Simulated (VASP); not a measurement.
## VASP 6.6.1 run: AlP

INCAR

```
NSW = 40
LASPH = .TRUE.
LWAVE = .FALSE.
EDIFFG = -5E-3
IBRION = 2
GGA = CA
NELECT = 8.1
ENCUT = 600
SIGMA = 0.02
ISIF = 3
PREC = Accurate
NBANDS = 11
EDIFF = 1E-7
LREAL = .FALSE.
ISMEAR = -1
LCHARG = .FALSE.
NELM = 77
```

KPOINTS

```
KPOINTS created by Atomic Simulation Environment
0
Gamma
8 8 8
0 0 0
```

POSCAR

```
Al P
 1.0000000000000000
     0.0000000000000000    2.7537906549114881    2.7537906549114881
     2.7537906549114881   -0.0000000000000000    2.7537906549114881
     2.7537906549114881    2.7537906549114881    0.0000000000000000
 Al  P
   1   1
Cartesian
  0.0000000000000000  0.0000000000000000 -0.0000000000000000
  1.3768953274557441  1.3768953274557441  1.3768953274557441
```

The recommended LDA PAW datasets give the neutral cell 8 valence electrons.

Command

```
mpirun -np 1 vasp_std
```

Predict the outcome of this run.

It converged. Results: relaxed cell vector lengths 3.889, 3.889, 3.889 Å; relaxed cell volume 41.60 Å³.

OSZICAR

```
N       E                     dE             d eps       ncg     rms          rms(c)
DAV:   1     0.149275948793E+02    0.14928E+02   -0.34608E+03   638   0.642E+02
DAV:   2    -0.100594046267E+02   -0.24987E+02   -0.24049E+02   852   0.970E+01
DAV:   3    -0.112063744247E+02   -0.11470E+01   -0.11446E+01   808   0.201E+01
DAV:   4    -0.112166245224E+02   -0.10250E-01   -0.10249E-01   798   0.232E+00
DAV:   5    -0.112167634076E+02   -0.13889E-03   -0.13888E-03   803   0.256E-01    0.453E+00
DAV:   6    -0.108536357605E+02    0.36313E+00   -0.73762E-01   727   0.313E+00    0.280E+00
DAV:   7    -0.107964193002E+02    0.57216E-01   -0.19402E-01   786   0.175E+00    0.141E+00
DAV:   8    -0.107909703296E+02    0.54490E-02   -0.14597E-02   731   0.567E-01    0.214E-01
DAV:   9    -0.107908390467E+02    0.13128E-03   -0.93847E-04   734   0.163E-01    0.665E-02
DAV:  10    -0.107908486759E+02   -0.96292E-05   -0.33384E-05   821   0.298E-02    0.234E-02
...
DAV:   6    -0.107909700018E+02    0.27502E-07   -0.99044E-08   483   0.201E-03
   2 F= -.10790970E+02 E0= -.10790386E+02  d E =-.119040E-03
       N       E                     dE             d eps       ncg     rms          rms(c)
DAV:   1    -0.107910852393E+02   -0.11521E-03   -0.14231E-03   707   0.174E-01    0.421E-02
DAV:   2    -0.107910330494E+02    0.52190E-04   -0.12430E-04   716   0.487E-02    0.236E-02
DAV:   3    -0.107910232269E+02    0.98224E-05   -0.34944E-05   732   0.248E-02    0.632E-03
DAV:   4    -0.107910224607E+02    0.76624E-06   -0.10987E-06   746   0.562E-03    0.539E-03
DAV:   5    -0.107910221387E+02    0.32198E-06   -0.33542E-07   728   0.253E-03    0.211E-03
DAV:   6    -0.107910221359E+02    0.28344E-08   -0.12366E-08   364   0.715E-04
   3 F= -.10791022E+02 E0= -.10790438E+02  d E =-.171174E-03
```

```tsv
ionic step	ΔE (meV/atom)	volume (Å³)	largest force (eV/Å)	pressure (GPa)	electronic steps
1	0.0	41.77	0.000	-0.33	13
2	-0.1	41.51	0.000	0.18	6
3	-0.1	41.60	0.000	0.00	6
```

The cell is charged and sits in a uniform background.

On sound settings the LDA relaxation ends at 40.14 Å³.

Run time: the VASP run behind this (2 atoms in its input) took 16 s of wall time on one MPI rank of Intel Xeon Platinum 8488C. The host was shared with other jobs.
